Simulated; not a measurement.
K2Se in the antifluorite structure, relaxed with r2SCAN: the symmetry is Fm-3m (No. 225, cubic); conventional cell a = 7.681 Å, 37.76 Å³ an atom. Se has 8 K at 3.33 Å; K has 4 Se at 3.33 Å. One-shot G0W0@PBE in a PAW code on a 4×4×4 mesh (contour deformation, no spin-orbit coupling), from a PBE gap of 2.148 eV over the mesh points (the G0W0 gap is indirect on the mesh); the number N of bands summed and the screening cutoff rise together. Spin-unpolarised throughout; all numbers are computed.

```tsv
N	cutoff (eV)	1000/N	G0W0 gap (eV)
201	80	4.975	3.539
443	140	2.257	3.671
```

**Question.** Lay a straight line in 1000/N through these rows.

**Answer.** The slope is -0.0486 eV per unit of 1000/N and the intercept 3.781 eV.

**Question.** Predict the gap at N = 799 (210 eV).

**Answer.** 3.781 + (-0.0486) × 1.252 = 3.720 eV; the run gives 3.717 eV, -0.003 eV from the line.

**Question.** With that run's result added, what limit do the last two rows suggest?

**Answer.** Their slope is (3.717 − 3.671)/(1.252 − 2.257) = -0.0458, which meets 1/N = 0 at 3.77 eV, against 3.781 eV from the first line. The two lines nearly agree; the k mesh isn't extrapolated.

Spin-orbit coupling is left out.

Timing: 3 timed runs behind this (inputs of 3 atoms) needed 32 s to 13 min of wall time each, on 2 threads of Intel Xeon Platinum 8488C (Sapphire Rapids). Launch command: `dft run input.yaml --threads 2 --pin off --max-ram 3686MiB --backend cpu --events-out ev --progress --plain --runs-dir out`. The hosts were shared with other jobs. The program was a development build.
